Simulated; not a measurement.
**Calculated with an electronic-structure code: Cl, settings compared**

Run with:

```bash
dft run input.yaml --threads 1 --pin off --max-ram 2560MiB --backend cpu --events-out ev --progress --plain --runs-dir out
```

Input:

```yaml
crystal:
  lattice:
    - [3.16344401, 2.20752544, 0.03820983]
    - [3.12650672, -2.15353454, 0.03055183]
    - [-0.08993865, -0.01464014, -8.29373725]
  atoms:
    - { symbol: Cl, position: [0.100157, 0.897582, 0.874903] }
    - { symbol: Cl, position: [0.364313, 0.610456, 0.40384] }
    - { symbol: Cl, position: [0.862767, 0.211523, 0.099443] }
    - { symbol: Cl, position: [0.677806, 0.351926, 0.598674] }
kpoints:
  mp_grid: { grid: [5, 5, 2], shift: [0.0, 0.5, 0.5] }
magnetization:
  spin_polarized: false
scf:
  occupations: { method: fermi_dirac }
hamiltonian:
  pseudopotentials: { kind: paw }
  xc: r2scan
basis:
  ecutwfc: 500
output:
  forces: true
  stress: true
  eigenvalues: true
  write_density: true
  write_potential: true
  elf: true
  volumetric_format: npy
```

Origin of the cell: a known structure type with other elements, at an estimated volume, so it need not be a known compound.

The smearing width isn't typed, so it takes its default of 0.1 eV.

Output of this run (shortened):

```
Pseudopotentials: kind: paw
Pseudopotential: Cl, paw, valence charge 7, recommended cutoff 500 eV (meta_gga), Cl.paw
Functional definition: r2SCAN
  exchange = r2scan_x(k0 = k0, k1 = k1, a1 = a1)
  correlation = r2scan_c
Crystal: 4 atoms, lattice volume = 113.730 Å³
Basis set: ecut = 500 eV, 2859 PW (Γ), exchange–correlation on 120×120×256 points (64 copies of the dense FFT grid, shifted against one another)
Bands: 18, of which v1, the nominal top of the filled ones, is band 14 counted from 1 (13 counted from 0)
Symmetry: 1 space group operations
Space group: P1 (ITA 1), of the structure as read, at distance tolerance 4.8e-5 Å
k-points: 25 of 50 (time reversal used)
[… 3 lines left out …]
Initial density: superposition of atomic densities (neutral atoms: chi_scale 0, normalization atom), corrected by the library's trained network
Functional: x = r2scan, c = r2scan; τ floored in thin density (d = 2e-4 eV/Å³)
SCF iter   1: F=—  HF=-4334.114722 eV  Δρ=5.63e-3  dr2=2.64e-2  dr2_τ=6.44e-2
SCF iter   2: F=—  HF=-4334.125748 eV  Δρ=2.78e-3  dr2=5.43e-3  dr2_τ=1.70e-4
SCF iter   3: F=—  HF=-4334.124488 eV  Δρ=3.94e-4  dr2=1.14e-4  dr2_τ=1.71e-5
SCF iter   4: F=—  HF=-4334.124563 eV  Δρ=1.17e-4  dr2=1.35e-5  dr2_τ=1.47e-6
SCF iter   5: F=—  HF=-4334.124571 eV  Δρ=3.59e-5  dr2=2.63e-6  dr2_τ=2.57e-7
SCF iter   6: F=—  HF=-4334.124572 eV  Δρ=1.54e-5  dr2=4.09e-7  dr2_τ=3.65e-8
SCF iter   7: F=-4334.124572 eV  HF=-4334.124572 eV  Δρ=4.56e-6  dr2=2.73e-8  dr2_τ=2.46e-9
SCF 1 converged in 7 iterations: F = -4334.124572 eV  dr2 = 2.73e-8
SCF converged after 7 iterations
Free energy (F): -4334.124572 eV
Harris-Foulkes:  -4334.124572 eV  (|F-HF|=1.44e-8)
Internal energy: -4334.124284 eV  (E = F + TS)
E sigma→0 (E₀):  -4334.124428 eV
Entropy (-TS):   -0.000288 eV (-0.072 meV/atom)
Fermi energy:    0.967427 eV
--- Per-component energies (eV) ---
  E_band       = -158.114395
  E_kinetic    = 632.089070
  E_local      = -1067.836401  (includes V_loc(G=0)·N_el)
  E_nonlocal   = 113.610985
  E_hartree    = 322.509070
  E_xc         = -409.978971
  E_vxc        = -530.177274  (∫ρ·V_xc dr)
  E_paw        = -2664.155754  (= ΣΔE_a)
  E_vpaw       = 20.720251  (= ΣTr[D̂ρ^β])
  E_aug_tail   = 0.000150  (compensation charges beyond the density's cutoff)
  E_vtau       = 28.460042  (kinetic-family band-sum trace: ∫τ·v_τ [+ j·A + Jᵃ·Aᵃ] dr)
  E_ewald      = -1259.816805
  E_core_change = -0.545627  (= ΣΔE_core)
  E_smearing   = -0.000288  (= −TS)
  Σ components = -4334.124572   (vs F -4334.124572, Δ=0.00e0)
--- Forces (eV/Å), atoms counted from 1 ---
  atom   1  Cl     0.336609    -1.161511    -1.813219
  atom   2  Cl     0.212417     0.517431    -0.154289
  atom   3  Cl    -0.355368     1.169346     1.726897
  atom   4  Cl    -0.193665    -0.525240     0.240597
  max |Σ_I F_I| component: 2.64e-5 eV/Å
--- Stress (GPa, compression-positive) ---
        0.322942       0.128649       0.784533
        0.128649      -2.910677      -2.633334
        0.784535      -2.633335      -6.439759
  P = ⅓ Tr σ = -3.0092 GPa (-30.092 kbar)
```

The same input was run again with these changes:

1. `accuracy` default → high
2. `scf.lower_state_search` default → standard; `hamiltonian.pseudopotentials` { kind: paw } → { kind: nc }
3. `basis.ecutrho_ratio` default → 12; `kpoints.mp_grid.shift` [0.0, 0.5, 0.5] → [0.5, 0.5, 0.5]
4. `basis.ecutrho_ratio` default → 1; `scf.max_iter` default → 80

| run | end | SCF iterations | P (GPa) | max force component (eV/Å) | gap on mesh (eV) | moment (μB) | ΔE(σ→0) (meV/atom) |
| --- | --- | --- | --- | --- | --- | --- | --- |
| base | converged | 7 | -3.01 | 1.813 | 1.72 | – | 0 |
| 1 | converged | 10 | -3.01 | 1.813 | 1.72 | – | 0.00 |
| 2 | converged | 8 | -2.93 | 1.805 | 1.70 | – | – |
| 3 | converged | 7 | -3.01 | 1.813 | 1.70 | – | 0.01 |
| 4 | converged | 7 | -0.23 | 1.801 | 1.70 | – | -78.26 |

Energies are compared only where functional, datasets, charge and starting cell are the same.

Not properties of the system: run 4 (a density cutoff below four times the waves').

Run 2: the cutoff lies below the datasets' advice.
Run 4: the cutoff lies below the datasets' advice.

Time of the base run: 24 s of wall time on 1 CPU thread(s) of a shared host, from the program's own first density.
